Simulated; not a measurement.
Hg2TeO as one 4-atom ordering (R3m) on the zincblende lattice, relaxed with r2SCAN. Space group R3m (No. 160), trigonal; conventional cell a = 4.060 Å, c = 21.348 Å, 25.39 Å³ an atom. O has 4 Hg at 2.18–2.40 Å; Te has 4 Hg at 2.81–2.88 Å; Hg has 3 O at 2.40 Å and 1 Te at 2.88 Å; Hg has 1 O at 2.18 Å and 3 Te at 2.81 Å.

```
O Te Hg
1.0
     2.02990    1.17196    7.11612
    -2.02990    1.17196    7.11612
     0.00000   -2.34392    7.11612
O Te Hg
1 1 2
Direct
  0.99943 0.99943 0.99943
  0.50703 0.50703 0.50703
  0.64208 0.64208 0.64208
  0.10146 0.10146 0.10146
```

The questions ask for values computed with an electronic-structure code on this geometry. All values are calculated for a non-magnetic cell, which may be hypothetical.

Given (8×8×8 mesh): PBE gives no gap: the lowest nominally empty band dips 0.67 eV below the top of the last filled one (its bottom at Γ–S₀ (0.37 of the way from Γ), the top at Γ), so the cell is a metal or semimetal at this level.

Question: What does PBE+SOC give for the gap (8×8×8 mesh)?

Answer: PBE+SOC gives no gap: the lowest nominally empty band dips 0.38 eV below the top of the last filled one (its bottom at Γ–S₀ (0.37 of the way from Γ), the top at k = (3/8, -1/2, -1/2)), so the cell is a metal or semimetal at this level.

Question: What does r2SCAN give for the gap (8×8×8 mesh)?

Answer: With r2SCAN the bands overlap by 0.62 eV (counted from 1, band 31 peaks at Γ and band 32 bottoms out at Γ–S₀ (0.37 of the way from Γ)): no gap.

Question: What do these levels agree on?

Answer: No level opens a gap, but no hybrid is among them, and semilocal functionals can close a real gap.

Only the levels marked +SOC include spin-orbit coupling.

Where an edge lies off the special points, it is a point of the mesh or the k point where a search put PBE's edge or least direct gap, reused for the other functionals, whose own edges may lie a little apart.

Coordinates of k points refer to the reciprocal vectors of the primitive cell of the runs.

Time and hardware: 5 timed runs behind this (inputs of 4 atoms) took 16 s to 2.4 min of wall time each (median 90 s), on 2 threads of Arm Neoverse V1. Of these: PBE band structure, 16 s; r2SCAN single point, 40 s; r2SCAN relaxation, 99 s; PBE relaxation, 2.4 min. Launch command: `dft run input.yaml --threads 2 --pin off --max-ram 2211MiB --backend cpu --events-out ev --progress --plain --runs-dir out`. This isn't a like-for-like benchmark. The hosts were shared, and the program was a development build.
